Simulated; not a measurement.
Computed with DFT PBE, scalar-relativistic, plane waves, PAW. The screen uses 420 eV, coarse Γ-centred meshes (up to 0.6 Å⁻¹ on the start cell), Gaussian smearing of 0.2 eV, tolerances of 0.08 eV/Å and 0.8 GPa and 16 steps at most, with the symmetry of each start kept. No spin polarisation. Energies are free energies per atom, good to about 0.1 eV/atom between metallic cells, end volumes are rough, and groups of ends are read at 0.1 Å.

Four unrelaxed guesses for Y₃ScRu₄:

A.

```cif
data_structure
_symmetry_space_group_name_H-M 'R-3m:H'
_symmetry_Int_Tables_number 166
_cell_length_a 6.4802
_cell_length_b 6.4802
_cell_length_c 13.4222
_cell_angle_alpha 90.000
_cell_angle_beta 90.000
_cell_angle_gamma 120.000
_cell_volume 488.12
loop_
_atom_site_label
_atom_site_type_symbol
_atom_site_symmetry_multiplicity
_atom_site_Wyckoff_symbol
_atom_site_fract_x
_atom_site_fract_y
_atom_site_fract_z
_atom_site_occupancy
Y1 Y 9 d 0.16667 0.33333 0.83333 1
Sc1 Sc 3 b 0.33333 0.66667 0.16667 1
Ru1 Ru 9 e 0.16667 0.33333 0.33333 1
Ru2 Ru 3 a 0.00000 0.00000 0.00000 1
```

B.

```cif
data_structure
_symmetry_space_group_name_H-M 'R3m:H'
_symmetry_Int_Tables_number 160
_cell_length_a 6.2462
_cell_length_b 6.2462
_cell_length_c 13.2290
_cell_angle_alpha 90.000
_cell_angle_beta 90.000
_cell_angle_gamma 120.000
_cell_volume 446.98
loop_
_atom_site_label
_atom_site_type_symbol
_atom_site_symmetry_multiplicity
_atom_site_Wyckoff_symbol
_atom_site_fract_x
_atom_site_fract_y
_atom_site_fract_z
_atom_site_occupancy
Y1 Y 9 b 0.49699 0.50301 0.49979 1
Sc1 Sc 3 a 0.33333 0.66667 0.06456 1
Ru1 Ru 9 b 0.44904 0.55096 0.28296 1
Ru2 Ru 3 a 0.33333 0.66667 0.62348 1
```

C.

```cif
data_structure
_symmetry_space_group_name_H-M 'Pm-3m'
_symmetry_Int_Tables_number 221
_cell_length_a 4.8858
_cell_length_b 4.8858
_cell_length_c 4.8858
_cell_angle_alpha 90.000
_cell_angle_beta 90.000
_cell_angle_gamma 90.000
_cell_volume 116.63
loop_
_atom_site_label
_atom_site_type_symbol
_atom_site_symmetry_multiplicity
_atom_site_Wyckoff_symbol
_atom_site_fract_x
_atom_site_fract_y
_atom_site_fract_z
_atom_site_occupancy
Y1 Y 3 c 0.00000 0.50000 0.50000 1
Sc1 Sc 1 a 0.00000 0.00000 0.00000 1
Ru1 Ru 3 d 0.50000 0.00000 0.00000 1
Ru2 Ru 1 b 0.50000 0.50000 0.50000 1
```

D.

```cif
data_structure
_symmetry_space_group_name_H-M 'I-43m'
_symmetry_Int_Tables_number 217
_cell_length_a 6.7003
_cell_length_b 6.7003
_cell_length_c 6.7003
_cell_angle_alpha 90.000
_cell_angle_beta 90.000
_cell_angle_gamma 90.000
_cell_volume 300.81
loop_
_atom_site_label
_atom_site_type_symbol
_atom_site_symmetry_multiplicity
_atom_site_Wyckoff_symbol
_atom_site_fract_x
_atom_site_fract_y
_atom_site_fract_z
_atom_site_occupancy
Y1 Y 6 b 0.50000 0.00000 0.00000 1
Sc1 Sc 2 a 0.00000 0.00000 0.00000 1
Ru1 Ru 8 c 0.17926 0.17926 0.17926 1
```

Task: One of them relaxes into the lowest structure of the screen. Which, and where do the others end?

Result: D: its symmetry rises from I-43m to Im-3m. Around Y lie 8 Ru at 2.91 Å, 2 Sc at 3.37 Å and 4 Y at 3.37 Å; around Sc lie 8 Ru at 2.91 Å and 6 Y at 3.37 Å; Ru is surrounded by 2 Sc at 2.91 Å, 6 Y at 2.91 Å and 6 Ru at 3.37 Å.

```tsv
guess	start group	E start (eV/atom)	end group	E end (eV/atom)	V start (Å³/atom)	V end (Å³/atom)
A	R-3m	0.43	R-3m	0.34	20.3	19.7
B	R3m	1.23	R3m	0.39	18.6	22.3
C	Pm-3m	1.81	Pm-3m	0.70	14.6	21.4
D	I-43m	1.33	Im-3m	0.03	18.8	19.1
```

Energies count from the lowest end of the screen. Some types were kept out of the candidates beforehand, so the set may lack a known form.

Run times: 5 of the runs behind this (PBE cell relaxation; inputs of 8 atoms) took 17 to 68 s of wall time each (median 25 s), on one thread of Arm Neoverse V1. Launch command: `dft run input.yaml --threads 1 --pin off --max-ram 2560MiB --backend cpu --events-out ev --progress --plain --runs-dir out`. The hosts were shared with other jobs. The program was a development build.
